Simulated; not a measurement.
An input and the part of its output that reports the observables at the nuclei.

The cell is an entry of the Crystallography Open Database (COD), relaxed with PBE at fixed cell and then changed (volume scaled by 0.94, ions relaxed).

```yaml
crystal:
  lattice:
    - [2.4489652718, -2.8016162709, 0.0]
    - [2.4489652718, 2.8016162709, 0.0]
    - [0.0, 0.0, 10.8929975289]
  atoms:
    - { symbol: Sn, position: [6.44665e-05, -6.44665e-05, -0.014181399] }
    - { symbol: Sn, position: [-6.44665e-05, 6.44665e-05, 0.485818601] }
    - { symbol: Sn, position: [0.499678216, 0.500321784, 0.271170967] }
    - { symbol: Sn, position: [0.500321784, 0.499678216, 0.771170967] }
    - { symbol: O, position: [0.9998128415, 0.5000024962, 0.378505216] }
    - { symbol: O, position: [0.0001871585, 0.4999975038, 0.878505216] }
    - { symbol: O, position: [0.4999975038, 0.0001871585, 0.378505216] }
    - { symbol: O, position: [0.5000024962, 0.9998128415, 0.878505216] }
kpoints:
  mp_grid: { grid: [8, 8, 3] }
scf:
  occupations: { method: fermi_dirac, width: 0.02 }
hamiltonian:
  xc: pbe
  pseudopotentials: { kind: paw }
output:
  forces: true
  stress: true
  populations: true
  efg:
    quadrupole_moments_barn: { Sn: -0.132, O: -0.02558 }
    contact_densities: true
  write_density: true
  write_potential: true
  elf: true
  volumetric_format: npy
relax:
  f_tol: 0.02
  max_steps: 60
```

The quadrupole moment typed for Sn is that of the 23.9 keV Mössbauer state of ¹¹⁹Sn; the ground state has I = 1/2 and no quadrupole moment.

```sh
dft run input.yaml --threads 1 --pin off --max-ram 3072MiB --backend cpu --events-out ev --progress --plain --runs-dir out
```

The run relaxes the ions first, and the block belongs to the relaxed positions.

Of the output, the block on the nuclei alone is shown; the set-up, the SCF iterations, energies, forces and stress are cut. One atom of each set with nearly equal values is shown.

```
--- PAW observables at the nuclei: V_zz in 10²¹ V/m², potentials from the cell's mean, atoms counted from 1 ---
  atom   1  Sn V_zz =   -19.966797   η = 0.2599   by run symmetry: allowed   C_q = +63.7289 MHz
            electrostatic potential = -8172.172928 V   contact ρ = 1236422.789010 e/Å³
  atom   5  O  V_zz =    -5.650250   η = 0.0975   by run symmetry: allowed   C_q = +3.4948 MHz
            electrostatic potential = -624.924665 V   contact ρ = 2159.317920 e/Å³
```

The relaxation (4 steps) took 57 s of wall time (57 s of CPU time) and 0.57 GiB at its peak, on 1 thread of Intel Xeon 6975P-C (Granite Rapids) (x86_64; 16 cores open to the job, memory cap 3.0 GiB, no GPU), a shared host with a load of 0.5 a core.

Without spin–orbit coupling (the program notes it for Sn) the gradients can shift by some per cent, and by up to a factor of two, as the program warns. With a gap of 0.2 eV on this mesh, the gradients can still move by some per cent as the k-mesh gets denser. At this changed cell the PBE pressure is 5 GPa. The database positions were far from equilibrium, so the relaxed structure may not be the compound's real one.
